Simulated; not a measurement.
## Ni₃Pb₂Se₂S: reading a single point

```
Ni Se Pb S
1.0
     2.88822    4.99120   -0.07774
    -2.97010    5.03847   -0.00092
    -0.03784   -3.38173    5.14338
Ni Se Pb S
3 2 2 1
Direct
  0.99503 0.00294 0.50807
  0.49435 0.99792 0.50326
  0.99386 0.50488 0.50418
  0.28694 0.27856 0.83532
  0.72709 0.72105 0.17360
  0.50026 0.49850 0.49661
  0.00465 0.97540 0.00057
  0.10912 0.39476 0.08761
```

Method: PBE, with U_eff = 1.7 eV on Ni d (all-electron-ortho-atomic projectors), collinear spin; PAW, plane waves to 420 eV, 4×4×4 (shifted by 0.5, 0, 0.5 steps) mesh, fermi-dirac occupations (width 0.1 eV), atoms fixed.

The state carries no moments; the state need not be the lowest.

Problem. What does the stress say?

Solution. The pressure is 11.0 GPa (compression positive), so with the atoms held at these fractions the cell would first expand; the forces are large, so a full relaxation may end otherwise. The principal stresses 3.8, 4.8, 24.4 GPa differ, so its shape would change too.

Problem. Metal or insulator?

Solution. It is a metal, with about 3.3 states/eV a cell as the mean within 0.25 eV of the Fermi level, mostly Ni d (46 %), Pb p (18 %) and Se p (14 %).

Problem. Which element gives electrons and which takes them?

Solution. Bader charges in e: Ni -0.07 to +0.02, Pb +0.49 to +0.59, Se -0.33 to -0.23, S -0.50. In the mean Pb gives up most and S takes most.

Problem. Which atom feels the largest force, and which way?

Solution. The largest is on Se4: 8.28 eV/Å, components (3.24, 4.51, -6.15). It makes 174° with the line to a nearest neighbour, S8 at 1.95 Å, pointing away from it.

Origin: a cell with a point defect, so it need not be a known compound. Caveats: the k mesh is coarse if the cell is a metal; atoms or cell far from equilibrium.

Time and hardware: the run behind this (8 atoms in its input) needed 6.9 min on one thread (processor not recorded). The program was a development build.
